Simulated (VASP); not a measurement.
# SnTe2 (R3m) in VASP: notebook

Aim: see how the results for SnTe2 move with the level of theory and the settings. Levels: PBE, LDA. Tasks: single point.

All numbers are computed with VASP 6.6.1; they aren't measurements. Logs are shortened: lines on timing, memory, paths and dates and some standing lists are left out, and cuts for length are marked.

## (1) The crystal as given

The structure is trigonal, space group R3m (No. 160). The conventional cell has a = 4.155 Å, b = 4.155 Å, c = 18.598 Å, α = 90.00°, β = 90.00°, γ = 120.00°. Around Sn (site symmetry 3m) lie 6 Te at 3.04 to 3.08 Å. Te (site symmetry 3m) has 3 Sn at 3.08 Å and 3 Te at 3.39 Å as nearest neighbours. Te (site symmetry 3m) is surrounded by 3 Sn at 3.04 Å and 3 Te at 3.39 Å.

The cell was built by a generator and needn't be a form met in nature.

## (2) Single point, PBE

The input, INCAR:

```
PREC     = Accurate       # precision mode
ENCUT    = 520            # plane-wave cutoff, eV
EDIFF    = 1E-6           # SCF threshold, eV
ISMEAR   = -1             # smearing method
SIGMA    = 0.02           # smearing width, eV
LREAL    = F              # projectors in reciprocal space
LASPH    = T              # aspherical terms in the spheres
NELM     = 100            # most SCF steps
ALGO     = Normal         # electronic algorithm
ISIF     = 2              # what is computed and relaxed
LWAVE    = F              # write WAVECAR
LCHARG   = F              # write CHGCAR
GGA      = PE             # functional
NBANDS   = 20             # bands
```

The input, KPOINTS:

```
regular mesh
0
Gamma
  6 6 6
```

The input, POSCAR:

```
SnTe2
1.0
    2.0775601599      1.1994799176      6.1992354686
   -2.0775601599      1.1994799176      6.1992354686
    0.0000000000     -2.3989598352      6.1992354686
Sn Te
1 2
Direct
   -0.0010738712     -0.0010738712     -0.0010738712
    0.4360168981      0.4360168981      0.4360168981
    0.2317236398      0.2317236398      0.2317236398
```

Potentials or basis: VASP PAW PBE potentials, release 64 (Sn_d, Te).

Command:

```bash
cat potpaw_PBE.64/Sn_d/POTCAR potpaw_PBE.64/Te/POTCAR > POTCAR
mpirun -np 1 vasp_std > vasp.out
```

OUTCAR:

```text
PREC = Accurate
   ENCUT = 520
   EDIFF = 1E-6
   ISMEAR = -1
   LREAL = F
   LASPH = T
   NELM = 100
   ISIF = 2
   GGA = PE

 ion  position               nearest neighbor table
   1  0.999  0.999  0.999-   3 3.04   3 3.04   3 3.04   2 3.08   2 3.08   2 3.08
   2  0.436  0.436  0.436-   1 3.08   1 3.08   1 3.08   3 3.39   3 3.39   3 3.39
   3  0.232  0.232  0.232-   1 3.04   1 3.04   1 3.04   2 3.39   2 3.39   2 3.39

  LATTYP: Found a trigonal (rhomboedric) cell.
 ALAT       =     6.6472196207
 COS(alpha) =     0.8046303237

  Lattice vectors:

 A1 = (   2.0775601599,   1.1994799176,   6.1992354686)
 A2 = (  -2.0775601599,   1.1994799176,   6.1992354686)
 A3 = (   0.0000000000,  -2.3989598352,   6.1992354686)

Analysis of symmetry for initial positions (statically):
=====================================================================
 Subroutine PRICEL returns:
 Original cell was already a primitive cell.

 Routine SETGRP: Setting up the symmetry group for a
 trigonal (rhombohedral) supercell.

 Subroutine GETGRP returns: Found  6 space group operations
 (whereof  6 operations were pure point group operations)
 out of a pool of 12 trial point group operations.

The static configuration has the point symmetry C_3v.

Analysis of symmetry for dynamics (positions and initial velocities):
=====================================================================
 Subroutine PRICEL returns:
 Original cell was already a primitive cell.

 Routine SETGRP: Setting up the symmetry group for a
 trigonal (rhombohedral) supercell.

 Subroutine GETGRP returns: Found  6 space group operations
 (whereof  6 operations were pure point group operations)
 out of a pool of 12 trial point group operations.

The dynamic configuration has the point symmetry C_3v.

 Subroutine INISYM returns: Found  6 space group operations
 (whereof  6 operations are pure point group operations),
 and found     1 'primitive' translations

----------------------------------------------------------------------------------------

                                     Primitive cell

  volume of cell :      92.6907

  direct lattice vectors                    reciprocal lattice vectors
     2.077560160  1.199479918  6.199235469     0.240666918  0.138949110  0.053770071
    -2.077560160  1.199479918  6.199235469    -0.240666918  0.138949110  0.053770071
     0.000000000 -2.398959835  6.199235469     0.000000000 -0.277898219  0.053770071

  length of vectors
     6.647219621  6.647219621  6.647219621     0.283052364  0.283052364  0.283052364

  position of ions in fractional coordinates (direct lattice)
     0.998926129  0.998926129  0.998926129
     0.436016898  0.436016898  0.436016898
     0.231723640  0.231723640  0.231723640

  ion indices of the primitive-cell ions
   primitive index   ion index
                 1           1
                 2           2
                 3           3

----------------------------------------------------------------------------------------

 KPOINTS: regular mesh

Automatic generation of k-mesh.
 Grid dimensions read from file:
 generate k-points for:    6    6    6

 Generating k-lattice:

  Cartesian coordinates                     Fractional coordinates (reciprocal lattice)
     0.040111153  0.023158185  0.008961679     0.166666667  0.000000000  0.000000000
    -0.040111153  0.023158185  0.008961679     0.000000000  0.166666667  0.000000000
     0.000000000 -0.046316370  0.008961679     0.000000000  0.000000000  0.166666667

  Length of vectors
     0.047175394  0.047175394  0.047175394

  Shift w.r.t. Gamma in fractional coordinates (k-lattice)
     0.000000000  0.000000000  0.000000000

 Subroutine IBZKPT returns following result:
 ===========================================

 Found     32 irreducible k-points:

 Following reciprocal coordinates:
            Coordinates               Weight
  0.000000  0.000000  0.000000      1.000000
  0.166667  0.000000  0.000000      6.000000
  0.333333  0.000000  0.000000      6.000000
  0.500000  0.000000  0.000000      3.000000
  0.166667  0.166667  0.000000      6.000000
  0.333333  0.166667  0.000000     12.000000
[... 16 lines left out ...]
  0.500000  0.500000  0.166667      6.000000
 -0.333333  0.500000  0.166667     12.000000
 [... further k-points ...]
   k-points           NKPTS =     32   k-points in BZ     NKDIM =     32   number of bands    NBANDS=     20
   number of dos      NEDOS =    301   number of ions     NIONS =      3
   total plane-waves  NPLWV = 125000
   dimension x,y,z NGX =    50 NGY =   50 NGZ =   50
   dimension x,y,z NGXF=   100 NGYF=  100 NGZF=  100
   ions per type =               1   2
   NGX,Y,Z   is equivalent  to a cutoff of  12.50, 12.50, 12.50 a.u.
   NGXF,Y,Z  is equivalent  to a cutoff of  25.01, 25.01, 25.01 a.u.
 SYSTEM =  unknown system
   PREC   = accura    normal or accurate (medium, high low for compatibility)
   ISTART =      0    job   : 0-new  1-cont  2-samecut
   ICHARG =      2    charge: 1-file 2-atom 10-const
   ISPIN  =      1    spin polarized calculation?
   LNONCOLLINEAR =      F non collinear calculations
   LSORBIT =      F    spin-orbit coupling
   LASPH  =      T    aspherical Exc in radial PAW
   ENCUT  =  520.0 eV  38.22 Ry    6.18 a.u.  12.36 12.36 12.36*2*pi/ulx,y,z
   NELM   =    100;   NELMIN=  2; NELMDL= -5     # of ELM steps
   EDIFF  = 0.1E-05   stopping-criterion for ELM
[... 8 lines left out ...]
   TEBEG  =    0.0;   TEEND  =   0.0 temperature during run
   PSTRESS=    0.0 pullay stress
   NELECT =      26.0000    total number of electrons
   NUPDOWN=      -1.0000    fix difference up-down
   EMIN   =  10.00;   EMAX   =-10.00  energy-range for DOS
   EFERMI =   0.00;   METHOD = LEGACY
   ISMEAR =    -1;   SIGMA  =   0.02  broadening in eV -4-tet -1-fermi 0-gaus
   EFERMI_NEDOS =   21; number of points for ismear=-14 and -15
   IALGO  =     38    algorithm
   IMIX   =      4    mixing-type and parameters
     AMIX     =   0.40;   BMIX     =  1.00
     AMIX_MAG =   1.60;   BMIX_MAG =  1.00
  volume/ion in A,a.u.               =      30.90       208.50
  Fermi-wavevector in a.u.,A,eV,Ry     =   1.071652  2.025129 15.625460  1.148439
  Thomas-Fermi vector in A             =   2.207399
   LORBIT       =      0    0 simple, 1 ext, 2 COOP (PROOUT), +10 PAW based schemes
   GGA     = PE    functional components
   LHFCALC =     F    Hartree Fock is set to
   AEXX    =    0.0000 exact exchange contribution
   IVDW    =     0    specifies the selected vdW correction
   LEPSILON=     F    determine dielectric tensor
   LRPA    =     F    only Hartree local field effects (RPA)
 non-spin polarized calculation
  energy-cutoff  :      520.00
  volume of cell :       92.69
 maximum number of plane-waves:      2537
 NGX is ok and might be reduce to    50
   NGX = 25   NGY = 25   NGZ = 25

 number of electron      26.0000000 magnetization

 Free energy of the ion-electron system (eV)
  ---------------------------------------------------
  ext. energy  EPLUGINS =         0.00000000
  ---------------------------------------------------
  free energy    TOTEN  =       -10.15998182 eV

  energy without entropy =      -10.15694009  energy(sigma->0) =      -10.15846096

 E-fermi :   6.6992     XC(G=0):  -9.5542

 val. band max:        6.6931110022   @ k =   0.5000   0.3333   0.1667
 cond. band min:       6.7182290402   @ k =   0.3333   0.3333   0.1667
 fundamental gap:      0.0251180380
 Fermi energy:         6.6991546819

 k-point     1 :       0.0000    0.0000    0.0000
  band No.  band energies     occupation
      1     -14.8977      2.00000
      2     -14.8977      2.00000
      3     -14.8751      2.00000
      4     -14.8751      2.00000
      5     -14.8712      2.00000
      6      -6.1942      2.00000
[... 12 lines left out ...]
     19      13.0634      0.00000
     20      13.0635      0.00000

 k-point     2 :       0.1667    0.0000    0.0000
  band No.  band energies     occupation
      1     -14.8989      2.00000
      2     -14.8928      2.00000
      3     -14.8791      2.00000
      4     -14.8758      2.00000
      5     -14.8684      2.00000
      6      -5.9444      2.00000
[... 12 lines left out ...]
     19      13.1023      0.00000
     20      13.6142      0.00000

 k-point     3 :       0.3333    0.0000    0.0000
  band No.  band energies     occupation
      1     -14.9018      2.00000
      2     -14.8871      2.00000
      3     -14.8829      2.00000
      4     -14.8773      2.00000
      5     -14.8625      2.00000
      6      -5.2898      2.00000
[... 12 lines left out ...]
     19      13.6122      0.00000
     20      14.5016      0.00000

 k-point     4 :       0.5000    0.0000    0.0000
  band No.  band energies     occupation
      1     -14.9034      2.00000
      2     -14.8911      2.00000
      3     -14.8788      2.00000
      4     -14.8773      2.00000
      5     -14.8594      2.00000
      6      -4.7841      2.00000
[... 12 lines left out ...]
     19      14.4873      0.00000
     20      15.3747      0.00000

 k-point     5 :       0.1667    0.1667    0.0000
  band No.  band energies     occupation
      1     -14.8989      2.00000
      2     -14.8928      2.00000
      3     -14.8791      2.00000
      4     -14.8758      2.00000
      5     -14.8684      2.00000
      6      -5.9123      2.00000
[... 12 lines left out ...]
     19      13.3132      0.00000
     20      13.6142      0.00000
[... 353 lines left out ...]
      6      -4.5548      2.00000
[... 12 lines left out ...]
     19      13.7875      0.00000
     20      14.7753      0.00000

 k-point    22 :      -0.1667    0.3333    0.1667
  band No.  band energies     occupation
      1     -14.8989      2.00000
      2     -14.8895      2.00000
      3     -14.8821      2.00000
      4     -14.8795      2.00000
      5     -14.8600      2.00000
      6      -4.7735      2.00000
[... 12 lines left out ...]
     19      13.5565      0.00000
     20      15.0146      0.00000

 k-point    23 :       0.5000    0.5000    0.1667
  band No.  band energies     occupation
      1     -14.9018      2.00000
      2     -14.8873      2.00000
      3     -14.8830      2.00000
      4     -14.8772      2.00000
      5     -14.8624      2.00000
      6      -4.8512      2.00000
[... 12 lines left out ...]
     19      13.6204      0.00000
     20      14.5272      0.00000

 k-point    24 :      -0.3333    0.5000    0.1667
  band No.  band energies     occupation
      1     -14.8989      2.00000
      2     -14.8896      2.00000
      3     -14.8821      2.00000
      4     -14.8794      2.00000
      5     -14.8599      2.00000
      6      -4.3245      2.00000
[... 12 lines left out ...]
     19      13.6406      0.00000
     20      14.4157      0.00000

 [... further k-points ...]
[... 5 lines left out ...]
  --------------------------------------------------------------------------------------
  -------------------------------------------------------------------------------------
  Total        0.9743526      0.9743526      1.0694016     -0.0000000      0.0000000      0.0000000
  in kB       16.8418870     16.8418870     18.4848295     -0.0000000      0.0000000      0.0000000
  external PRESSURE =      17.3895345 kB  Pullay stress =       0.0000000 kB

 VOLUME and BASIS-vectors are now :
 -----------------------------------------------------------------------------
  energy-cutoff  :      520.00
  volume of cell :       92.69
      direct lattice vectors                 reciprocal lattice vectors
     2.077560160  1.199479918  6.199235469     0.240666918  0.138949110  0.053770071
    -2.077560160  1.199479918  6.199235469    -0.240666918  0.138949110  0.053770071
     0.000000000 -2.398959835  6.199235469     0.000000000 -0.277898219  0.053770071

 POSITION                                       TOTAL-FORCE (eV/Angst)
 -----------------------------------------------------------------------------------
      0.00000      0.00000     18.57773         0.000000      0.000000      0.029423
      0.00000      0.00000      8.10891         0.000000     -0.000000      0.221293
      0.00000      0.00000      4.30953         0.000000     -0.000000     -0.250716
 -----------------------------------------------------------------------------------
    total drift:                                0.000000      0.000000     -0.001576

  FREE ENERGIE OF THE ION-ELECTRON SYSTEM (eV)
  ---------------------------------------------------
  free  energy   TOTEN  =       -10.1599818194 eV

  energy  without entropy=      -10.1569400908  energy(sigma->0) =      -10.15846096
```

Run time: 92 s. Hardware: 1 thread of Intel Xeon Platinum 8259CL at 2.50GHz (Skylake/Cascade Lake), shared host; peak memory 0.36 GiB.

Results:

| Property | Result |
| --- | --- |
| Free energy | -10.1600 eV |
| Pressure | 1.7 GPa |
| Largest force | 0.251 eV/Å |
| Band gap on the k mesh | none (metal or under the smearing width) |

Forces on the atoms (eV/Å):
```
Sn   0.000  0.000  0.029
Te   0.000  0.000  0.221
Te   0.000  0.000 -0.251
```

(Continued in part 2 of 2.)
